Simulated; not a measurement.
Theory: DFT PBE, scalar-relativistic, plane waves, PAW. All cells share a 420 eV cutoff and Γ-centred k meshes spaced at most about 0.3 Å⁻¹ (about 0.25 or finer for metals, 2π included). No spin polarisation.

Each guess is relaxed in cell and atoms at zero pressure, on a coarse mesh first where it starts far from rest and then on a converged one. The steps can't lower the symmetry of the start, but it can rise. Energies are static (0 K, no zero-point motion).

Two unrelaxed guesses for MgZn2TeS2:

A.

```
CELL_PARAMETERS angstrom
4.43960 0.00000 0.00000
0.00000 4.43960 0.00000
0.00000 0.00000 5.64545
ATOMIC_POSITIONS crystal
Mg 0.00000 0.00000 0.50000
Zn 0.50000 0.50000 0.72117
Zn 0.50000 0.50000 0.27883
Te 0.00000 0.00000 0.00000
S 0.50000 0.00000 0.00000
S 0.00000 0.50000 0.00000
```

B.

```
CELL_PARAMETERS angstrom
4.35671 0.00000 0.00000
0.00000 4.35671 0.00000
0.00000 0.00000 7.27126
ATOMIC_POSITIONS crystal
Mg 0.00000 0.00000 0.00000
Zn 0.50000 0.00000 0.82913
Zn 0.00000 0.50000 0.17087
Te 0.50000 0.50000 0.00000
S 0.50000 0.00000 0.31821
S 0.00000 0.50000 0.68179
```

Question: Where do they end, and which end is lower?

Answer: B ends lower, by 0.51 eV/atom. A: P4/mmm at 18.5 Å³/atom → P4/mmm at 25.3 Å³/atom; B: P-4m2 at 23.0 Å³/atom → P-4m2 at 26.2 Å³/atom. Counting S or Te atoms around Mg and Zn (for each partner element, those within 1.25 times its shortest distance or 1.15 times the sum of covalent radii, where it is the nearest in units of that sum or under 1.3; a plus sign parts groups by distance over the sum of covalent radii; the shortest distance is added where it exceeds 1.18 times the sum of covalent radii), the end of A has Mg 2, Zn 4 from 3.0 Å and the end of B has Mg 4, Zn 1+4. End of A. Conventional cell: a = 5.299 Å, c = 5.396 Å. Mg has 2 Te at 2.70 Å; Zn is surrounded by 1 Zn at 2.61 Å, 1 Zn at 2.78 Å and 4 S at 2.99 Å; Te has 4 S at 2.65 Å and 2 Mg at 2.70 Å; around S lie 2 Te at 2.65 Å and 4 Zn at 2.99 Å. End of B. Conventional cell: a = 3.779 Å, c = 10.987 Å. Mg has 4 Te at 2.67 Å; Zn has 1 S at 2.34 Å and 4 S at 2.70 Å; Te has 4 Mg at 2.67 Å; S has 1 Zn at 2.34 Å and 4 Zn at 2.70 Å.

Ends held by symmetry can be saddle points. Neither end is the lowest form computed: that has space group P-3m1 (No. 164) and lies 294 meV/atom below the better end. No dispersion correction is applied, so the spacing and binding between layers, chains or molecules are poorly described (P-4m2), and this can change margins and order among such cells. These runs have no spin–orbit coupling, which can matter for Te. Some structure types and database cells were kept out of the candidates from the start, so a known form may be missing.
